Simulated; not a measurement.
A crystal relaxed with r2SCAN in a plane-wave code has space group P3m1 (No. 156) and a = 4.545 Å, c = 11.131 Å.

```tsv
atom	site	x	y	z
Al	1a	0.0000	0.0000	0.9994
Xx	1c	0.6667	0.3333	0.6723
Xx	1b	0.3333	0.6667	0.3289
Sb	1c	0.6667	0.3333	0.9276
Sb	1b	0.3333	0.6667	0.5826
Sb	1a	0.0000	0.0000	0.2391
```

With r2SCAN the gap is 0.55 eV and direct, at Γ. The HSE06 gap is direct at Γ: 0.78 eV. With PBE the gap is 0.10 eV and direct, at Γ. Meshes: r2SCAN 6×6×2, HSE06 6×6×2, PBE 6×6×2.

Q: Which element is Xx?
A. In
B. B
C. Ga
D. Tl

A: A. Xx is In: an ordered 6-atom cell of AlIn2Sb3 on the zincblende lattice (P3m1). Al has 4 Sb at 2.67–2.74 Å; In has 4 Sb at 2.81–2.84 Å; In has 4 Sb at 2.81–2.82 Å; Sb has 3 Al at 2.74 Å and 1 In at 2.84 Å; Sb has 4 In at 2.81–2.82 Å; Sb has 1 Al at 2.67 Å and 3 In at 2.81 Å.

(Calculated; spin-unpolarised; the phase may be known or hypothetical.)

Spin-orbit coupling is left out, which matters wherever the heavy atoms make up the band edges.

Gaps or overlaps of about a tenth of an eV are at the limit of these meshes: between the points read a gap can be smaller or closed.

The meshes of the hybrids are coarse, so their gaps aren't converged to the digits shown.

Wall time of the runs with 6 atoms in the input: r2SCAN single point, 5.9 s; PBE band structure, 7.2 s; PBE relaxation, 13 s; r2SCAN relaxation, 25 s; HSE06 single point, 2.5 min. They ran on 4 threads of Intel Xeon Platinum 8488C (Sapphire Rapids). This isn't a like-for-like benchmark. The hosts were shared, so the times are rough. The program was a development build.
